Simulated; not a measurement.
## Notes on BaTiO3

```
Ba Ti O
1.0
     3.99448    0.00000    0.00000
     0.14915    4.07233    0.00000
     0.00000    0.00000   18.96423
Ba Ti O
1 1 3
Direct
  0.99891 0.97661 0.45256
  0.50713 0.47840 0.54658
  0.98037 0.48401 0.54874
  0.51857 0.48448 0.44821
  0.50842 0.98570 0.55179
```

The numbers come from plane-wave PAW DFT: r2SCAN, dipole correction along c, no spin polarisation, 500 eV, 5×5×1 (shifted by 0.5, 0, 0 steps) k points, fermi-dirac occupations (width 0.1 eV). Nothing was relaxed.

(1) What do density and ELF say about some of the short contacts?

(2) Metal or insulator? Give the gap.

(3) What is the formation energy?

(4) What is the character of the valence top and the conduction bottom?

(5) Where is the largest force?

Origin: a slab in vacuum, so it need not be a known compound. Caveats: the exchange-correlation potential is rough where the density is thin; an odd or shifted mesh can miss the band edges, so this level's true gap may be smaller; atoms or cell far from equilibrium; stress is the mean over slab and vacuum.

Answers

(1) Ti–O at 1.87 Å: least valence density 0.94 e/Å³ and ELF 0.30 there. Ba–O at 2.72 Å: least valence density 0.22 e/Å³ and ELF 0.11 there, a closed-shell (ionic or weak) contact. Both are smooth PAW fields, read partly inside the augmentation spheres.

(2) The gap on the k mesh is 2.36 eV; the mesh may miss the band edges, so the true gap of this level can be smaller.

(3) -2.97 eV an atom against the elements' usual phases (free molecules for gases, crystals otherwise, with no correction for O₂ or N₂), so it is bound against them; other compounds may still compete. Relaxing would lower it.

(4) Within 0.7 eV of the edges, the states project mainly on O p (95 %) below the gap and on Ti d (68 %) above it.

(5) The largest is on Ti2: 1.66 eV/Å, components (0.53, -0.19, -1.56). It makes 19° with the line to a nearest neighbour, O4 at 1.87 Å, pointing towards it.

Timing: the run behind this (5 atoms in its input) took 47 s of wall time on one thread (processor not recorded). The program was a development build.
